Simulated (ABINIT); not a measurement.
A calculation with ABINIT 10.8.3 (patched build) of TePd (native input, structure from a POSCAR):

run.abi

```
# Pseudopotentials
pp_dirpath "./"
pseudos "Pd.GGA_PBE-JTH.xml, Te.GGA_PBE-JTH.xml"

# Structure
structure "poscar:POSCAR"
natom 2

# Plane-wave basis
ecut 22.0
pawecutdg 44.0
pawxcdev 0

# k points
kptopt 1
ngkpt 7 7 7
nshiftk 1
shiftk 0.0 0.0 0.0

# Exchange and correlation
ixc 11

# Bands and occupations
nband 16
occopt 3
tsmear 0.05 eV

# SCF cycle
nstep 100
tolvrs 1.0e-9

# Output
iomode 3
prtwf 0
prtden 0
prteig 0
prtebands 0
enunit 2
```

Contents of POSCAR:

```
TePd
1.0
    3.6310931200      0.0000000000      0.0000000000
    0.0000000000      3.6310931200      0.0000000000
    0.0000000000      0.0000000000      3.6310931200
Pd Te
1 1
Direct
    0.0000000000      0.0000000000      0.0000000000  Pd
    0.5000000000      0.5000000000      0.5000000000  Te
```

Potentials or basis: JTH PAW PBE v2.0.

Run with:

```console
$ abinit run.abi > log 2>&1
```

Measurements of this composition are mostly on another form, of space group No. 194.

Write the same calculation in another form: ASE script, Cartesian positions.

As run:

Contents of run.py:

```python
import json, os
import numpy as np
from ase.units import GPa
from ase.calculators.abinit import Abinit, AbinitProfile
from ase.io import read

atoms = read('TePd.xyz')

profile = AbinitProfile(command='abinit', pp_paths=[os.path.abspath('pseudos')])
params = dict(
    pps='pawxml', xc='PBE',
    ecut=598.6505,
    pawecutdg=1197.301,
    pawxcdev=0,
    kptopt=1,
    ngkpt=[7, 7, 7],
    nshiftk=1,
    shiftk=[0.0, 0.0, 0.0],
    ixc=11,
    nband=16,
    occopt=3,
    tsmear=0.05,
    nstep=100,
    tolvrs=1e-09,
    prtwf=0,
    prtden=0,
)

atoms.calc = Abinit(profile=profile, directory='run', **params)
energy = atoms.get_potential_energy()
forces = atoms.get_forces()
stress = atoms.get_stress()
print(f'energy {energy:.6f} eV')
print('forces (eV/A)')
print(np.round(forces, 5))
print('stress (GPa, Voigt, tension positive)', np.round(stress / GPa, 4))
json.dump(dict(energy=energy, forces=forces.tolist(), stress=stress.tolist(), cell=atoms.cell.tolist(), frac=atoms.get_scaled_positions(wrap=False).tolist()), open('results.json', 'w'))
```

The input TePd.xyz:

```xyz
2
Lattice="3.6310931200 0.0000000000 0.0000000000 0.0000000000 3.6310931200 0.0000000000 0.0000000000 0.0000000000 3.6310931200" Properties=species:S:1:pos:R:3 pbc="T T T"
Pd     0.0000000000      0.0000000000      0.0000000000
Te     1.8155465600      1.8155465600      1.8155465600
```

Potentials or basis: JTH PAW PBE v2.0.

Command:

```console
$ python run.py
```

Both were run:

|  | native input, structure from a POSCAR | ASE script, Cartesian positions |
| --- | --- | --- |
| Pressure | -10.3 GPa | -10.3 GPa |
| Band gap on the k mesh | none (metal or under the smearing width) | none (metal or under the smearing width) |
| Valence electrons inside the program's atomic spheres | Pd 16.66; Te 2.97 | Pd 16.66; Te 2.97 |

Keys that steer only the numerical path or the files written may differ.

Time and hardware: of two timed runs behind this (PBE single point; inputs of 2 atoms), the shorter took 26 s of wall time and the longer 27 s, on one thread of Arm Neoverse V2. The hosts were shared with other jobs, which can slow a run.
